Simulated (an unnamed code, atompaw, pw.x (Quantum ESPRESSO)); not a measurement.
From atom to crystal: PAW (atompaw) potential for Ta (Z = 73)

```json
{
  "Element": "Ta (Z = 73)",
  "Generator": "atompaw 4.2.0.5",
  "Type": "PAW",
  "Functional": "LDA (PW92)",
  "Relativity": "scalar-relativistic",
  "Frozen core": "[Kr] 4d10 4f14",
  "Valence charge": "13",
  "Reference configuration": "5s2 5p6 5d3 6s1.75 6p0.25",
  "Partial waves": "5s (bound): rc 1.80 bohr; 6s (bound): rc 1.65 bohr; 5p (bound): rc 1.65 bohr; 6p (bound): rc 1.95 bohr; 5d (bound): rc 2.85 bohr; 5d channel at 1.3 Ry: rc 2.85 bohr",
  "Local potential": "bessel scheme, radius 2.60 bohr",
  "Core correction": "smooth core density matched at 1.90 bohr",
  "Augmentation charge": "sinc compensation charge, radius 2.85 bohr; PAW radius 2.85 bohr; waves and projectors: custom polynom2 7 10 vanderbiltortho"
}
```

Crystal test: bcc Ta in pw.x 7.5, no spin, 14³ k-points, Fermi–Dirac smearing 0.01 Ry, cutoffs 85/850 Ry. The reference is all-electron LAPW (unnamed code) with the same functional, mesh and smearing; V0 and B0 come from Birch–Murnaghan fits to the pressures at five volumes. Errors are pseudo minus all-electron; Δ is the rms difference of the E(V) curves that follow from these fits, minima aligned, over ±6 % about the mean V0. Mesh and smearing are coarse, so the numbers serve the comparison and aren't converged zero-temperature values; the lattice is a test structure that the element need not adopt.

All-electron: a0 = 3.255 Å (V0 = 17.24 Å³/atom), B0 = 217.7 GPa.

Q: How far does the potential miss the all-electron equation of state?

A: mean pressure error (GPa): +5.30; a0 (Å): 3.278; a0 error (%): +0.72; B0 error (%): +2.1; Δ (meV/atom): 18.3. The largest radius (2.85 bohr) exceeds half the bond length (2.66 bohr), so the spheres overlap, which is one possible source of error among others. This is a poor potential for the solid.

```tsv
V (Å³/atom)	P all-electron (GPa)	P pseudo (GPa)
16.272	13.97	20.79
16.700	7.30	13.21
17.128	1.38	6.54
17.556	-3.88	0.68
17.984	-8.54	-4.47
```

Q: At the middle volume, how do free energy and pressure move when the wave cutoff is lowered (ecutrho held at 850 Ry)?

A:

```
cutoff (Ry)  shift of F (meV/atom)  shift of P (GPa)
         38                  +20.3             -0.32
         51                  +10.3             -0.33
         68                   +3.3             -0.01
```

The run at the middle volume (104 k-points, 9 iterations) took about 30 s on one core of a shared host (Intel(R) Xeon(R) Platinum 8488C, 96 threads, 744 GiB, load 56).
